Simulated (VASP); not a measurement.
# C₃NH: screened Coulomb integrals of an active space by constrained RPA

C₃NH, molecule in box, 5 atoms in the cell. PBE, constrained RPA for the effective Coulomb interaction; PAW potentials C_GW, N_GW, H_GW (PBE set).

Room added around the molecule (Å): 8; Target states: HOMO-1 to LUMO+1; Empty bands asked for: 280; Cutoff of the response function (eV): 80.

## Input

INCAR.step1:
```
ENCUT = 420
PREC = Accurate
ISMEAR = -1
SIGMA = 0.02
LASPH = True
EDIFF = 1E-7
GGA = PE
ALGO = Normal
NELM = 150
LWAVE = True
LCHARG = False
```

INCAR.step2, as INCAR.step1 but for:
```
- NELM = 150
+ NELM = 40
+ NELMIN = 12
+ NBANDS = 289
+ LOPTICS = True
```

INCAR.step3:
```
SYSTEM = HC3N
ENCUT    = 420            ! plane-wave cutoff, eV
PREC     = Accurate       ! precision mode
ISMEAR   = -1             ! smearing method
SIGMA    = 0.02           ! smearing width, eV
LASPH    = .TRUE.         ! aspherical terms in the spheres
GGA      = PE             ! functional
ALGO     = CRPA           ! electronic algorithm
NBANDS   = 292            ! bands
ENCUTGW  = 80             ! cutoff of the response function
PRECFOCK = Fast         
LOCALIZED_BASIS= BLOCH        
LWAVE    = .FALSE.        ! write WAVECAR
LCHARG   = .FALSE.        ! write CHGCAR
NCRPA_BANDS= 8 9 10 11    
NTARGET_STATES= 8 9 10 11     
```

KPOINTS:
```
k-points
0
Gamma
  1 1 1
```

POSCAR:
```
HC3N
1.0
    8.5500000000      0.0000000000      0.0000000000
    0.0000000000     12.7200000000      0.0000000000
    0.0000000000      0.0000000000      8.5800000000
C N H
3 1 1
Direct
    0.4820994200      0.6030228000      0.5189335700
    0.4981812900      0.5099331800      0.5018356600
    0.5166374300      0.4038404100      0.4823601400
    0.5322631600      0.3143907200      0.4659731900
    0.4677368400      0.6856092800      0.5340268100
```

Commands (each step's output is kept before the next begins):
```
cat potpaw_PBE.64/C_GW/POTCAR potpaw_PBE.64/N_GW/POTCAR potpaw_PBE.64/H_GW/POTCAR > POTCAR
cp INCAR.step1 INCAR
mpirun -np 4 vasp_std > vasp.out
cp INCAR.step2 INCAR
mpirun -np 4 vasp_std > vasp.out
cp INCAR.step3 INCAR
mpirun -np 4 vasp_std > vasp.out
```

## Result

- Screened Coulomb integral, mean over all pairs of target states (eV): 7.42
- Bare Coulomb integral, mean over all pairs (eV): 9.04

Target levels:

| Band | Energy (eV) | Occupation |
|---|---|---|
| 8 | -7.51 | 1.00 |
| 9 | -7.51 | 1.00 |
| 10 | -2.27 | 0.00 |
| 11 | -2.27 | 0.00 |

Screened density-density integrals (eV):

| Band | 8 | 9 | 10 | 11 |
|---|---|---|---|---|
| 8 | 8.02 | 7.44 | 7.56 | 7.11 |
| 9 | 7.44 | 8.02 | 7.11 | 7.56 |
| 10 | 7.56 | 7.11 | 7.54 | 7.05 |
| 11 | 7.11 | 7.56 | 7.05 | 7.54 |

Screened exchange integrals (eV):

| Band | 8 | 9 | 10 | 11 |
|---|---|---|---|---|
| 8 | 8.02 | 0.29 | 1.53 | 0.19 |
| 9 | 0.29 | 8.02 | 0.19 | 1.53 |
| 10 | 1.53 | 0.19 | 7.54 | 0.25 |
| 11 | 0.19 | 1.53 | 0.25 | 7.54 |

Bare density-density integrals (eV):

| Band | 8 | 9 | 10 | 11 |
|---|---|---|---|---|
| 8 | 9.98 | 9.32 | 9.15 | 8.65 |
| 9 | 9.32 | 9.98 | 8.65 | 9.15 |
| 10 | 9.15 | 8.65 | 8.98 | 8.44 |
| 11 | 8.65 | 9.15 | 8.44 | 8.98 |

Limits: bands 8 and 9 have equal energies; bands 10 and 11 have equal energies, and equal levels are mixed arbitrarily, so single integrals with them aren't fixed.

VASP 6.6.1 took 79 s on 4 cores (Intel Xeon Platinum 8259CL @ 2.50GHz (Skylake/Cascade Lake)), a shared host.
